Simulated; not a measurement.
**Kick test of a cell of AlCrO3**

The cell was found from a structure generator's guess, not taken from experiment.

Level of theory: DFT PBE, scalar-relativistic, plane waves, PAW. Cutoff 420 eV; k points 6×6×6 on the computed 10-atom cell (Γ-centred); Gaussian smearing, width 0.02 eV; collinear spin from starting moments 0.0 0.0 -2.5 2.5 0.0 0.0 0.0 0.0 0.0 0.0 μB.

The cell below (10 atoms, space group R-3 (No. 148)) is relaxed within its symmetry.

```xyz
10
Lattice="2.4355 1.4061 4.5212 -2.4355 1.4061 4.5212 0.0000 -2.8122 4.5212" Properties=species:S:1:pos:R:3 pbc="T T T"
Al    0.0000    0.0000    4.7581
Al    0.0000    0.0000    8.8055
Cr    0.0000    0.0000    2.0806
Cr    0.0000    0.0000   11.4830
O    -0.7151   -1.5007    7.9572
O    -0.9421    1.3697    7.9572
O     1.6572    0.1310    7.9572
O     0.7151    1.5007    5.6064
O     0.9421   -1.3697    5.6064
O    -1.6572   -0.1310    5.6064
```

For the test it was strained at random (σ = 1.5 % a component), the atoms were moved at random (σ = 0.10 Å), and all was relaxed again on a coarse 4×4×4 mesh (in the run’s order of axes) with 0.10 eV smearing, with no symmetry imposed.

No Hubbard U is applied to the 3d shell of Cr. The magnetic state reached may not be the lowest.

Question: What happens?

Answer: It returns, within 1 meV/atom of the unmoved cell on that mesh and with the same symmetry when read at 0.1 Å. No instability shows in this cell; modes of other wave vectors, which need another repeat, aren't tested.

Wall-clock times with 10 atoms in the input, where recorded: PBE single point, 7.8 s; PBE cell relaxation (2 runs), 47 s to 1.7 min each. They ran on 4 threads of Intel Xeon at 2.7 GHz. Launch command: `dft run input.yaml --threads 4 --pin off --max-ram 8192MiB --backend cpu --events-out ev --progress --plain --runs-dir out`. Each time covers all that its run computed. The hosts were shared, so the times are rough. The program was a development build.
